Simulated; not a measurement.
# Stability checks on a candidate for ZrTiSi4

It was reached by relaxing an invented guess, and it needn't be the stable form of this composition.

The calculation used DFT PBE, scalar-relativistic, plane waves, PAW. Settings of the last relaxation (6-atom cell): 420 eV, 10×10×10 k points, Gaussian smearing of 0.10 eV, no spin polarisation.

```xyz
6
Lattice="0.0000 4.2567 4.3954 2.4855 0.0000 4.3954 2.4855 4.2567 0.0000" Properties=species:S:1:pos:R:3 pbc="T T T"
Zr    2.4855    4.2567    4.3954
Ti    3.7282    6.3850    6.5931
Si    1.2427    0.7954    2.1977
Si    1.2427    3.4613    2.1977
Si    2.4855    1.3647    4.3954
Si    2.4855    7.1487    4.3954
```

The zero of energy is the elements' standard structures at the same level; no fitted shifts are applied.

Question: These tests were run: energy against the elements; random kick, then relaxation without symmetry; phonons on a 2×2×2 q mesh; elastic tensor. What do they show?

Answer:

| test | result |
| --- | --- |
| energy against the elements | −0.53 eV/atom |
| random kick, then relaxation without symmetry | returns |
| phonons on a 2×2×2 q mesh | no imaginary mode on the mesh |
| elastic tensor | least eigenvalue 66 GPa |

It fails none of these tests. Other phases of the system weren't compared here, so this isn't yet thermodynamic stability.

The kick test ran on a coarse mesh. The run for the phonons used a 10×10×10 k mesh and Fermi–Dirac smearing of 0.15 eV. The run for the elastic tensor used a 10×10×10 k mesh and Fermi–Dirac smearing of 0.15 eV.

Wall times, where recorded: PBE single point (2 runs, 6 atoms), 1.6 to 6 s each; PBE cell relaxation (6 atoms), 26 s; PBE elastic-constant run (6 atoms), 18 min; PBE phonon run, 24 min. They ran on 4 threads of Arm Neoverse V2. Launch command: `dft run input.yaml --threads 4 --pin off --max-ram 8192MiB --backend cpu --events-out ev --progress --plain --runs-dir out`. Each time covers all that its run computed. The hosts were shared with other jobs. The program was a development build.
